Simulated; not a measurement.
Trial structure of Zn4SeS3, not yet relaxed:

```cif
data_structure
_symmetry_space_group_name_H-M 'P 1'
_symmetry_Int_Tables_number 1
_cell_length_a 5.4029
_cell_length_b 5.4029
_cell_length_c 5.4029
_cell_angle_alpha 90.000
_cell_angle_beta 90.000
_cell_angle_gamma 90.000
_cell_volume 157.72
loop_
_atom_site_label
_atom_site_type_symbol
_atom_site_fract_x
_atom_site_fract_y
_atom_site_fract_z
_atom_site_occupancy
Zn1 Zn 0.75000 0.75000 0.75000 1
Zn2 Zn 0.75000 0.25000 0.25000 1
Zn3 Zn 0.25000 0.75000 0.25000 1
Zn4 Zn 0.25000 0.25000 0.75000 1
Se1 Se 0.00000 0.00000 0.00000 1
S1 S 0.50000 0.50000 0.00000 1
S2 S 0.50000 0.00000 0.50000 1
S3 S 0.00000 0.50000 0.50000 1
```

All numbers below come from an electronic-structure code, DFT PBE, scalar-relativistic, plane waves, PAW. Plane waves to 420 eV, a k mesh through Γ of 4×4×4 on the computed 8-atom cell and Gaussian smearing (0.10 eV); no spin polarisation.

Formation energies are uncorrected and refer to the elements' standard structures at the same level.

Question: Estimate its pressure, forces and energy as it stands.

Answer: The pressure is 5.0 GPa (it wants to expand), the largest force is 0.77 eV/Å, and the energy is −0.76 eV/atom against the elements. The shortest distance is 2.34 Å.

Question: Is it a good guess?

Answer: A good one: relaxing gains under 0.03 eV/atom in 8 ionic steps and ends at −0.787 eV/atom on the finer mesh. The symmetry stays P-43m (No. 215). The volume per atom grows by 6.4 %, from 19.7 to 21.0 Å³. The shortest distance goes from 2.34 Å (Zn–S and Zn–Se) to 2.37 Å (Zn–S). Conventional cell: a = 5.516 Å. Around Zn lie 3 S at 2.37 Å and 1 Se at 2.45 Å; around Se lie 4 Zn at 2.45 Å; S has 4 Zn at 2.37 Å.

The last run used a 6×6×6 mesh for its 8-atom cell and Gaussian smearing of 0.02 eV. The reference forms of S and Se are held partly by dispersion forces, which this level lacks. The relaxation can't lower the symmetry of the start, and the grade says only how near the guess is to its own end. A later test with randomly moved atoms came back to the same energy, though modes that don't fit the test's cell weren't probed.

Wall time of the runs with 8 atoms in the input, where recorded: PBE single point, 3.5 s; PBE cell relaxation (2 runs), 16 to 32 s each. They ran on one thread of Intel Xeon 6975P-C (Granite Rapids). Launch command: `dft run input.yaml --threads 1 --pin off --max-ram 2560MiB --backend cpu --events-out ev --progress --plain --runs-dir out`. The times give a sense of scale, and aren't a controlled comparison. The hosts were shared, and the program was a development build.
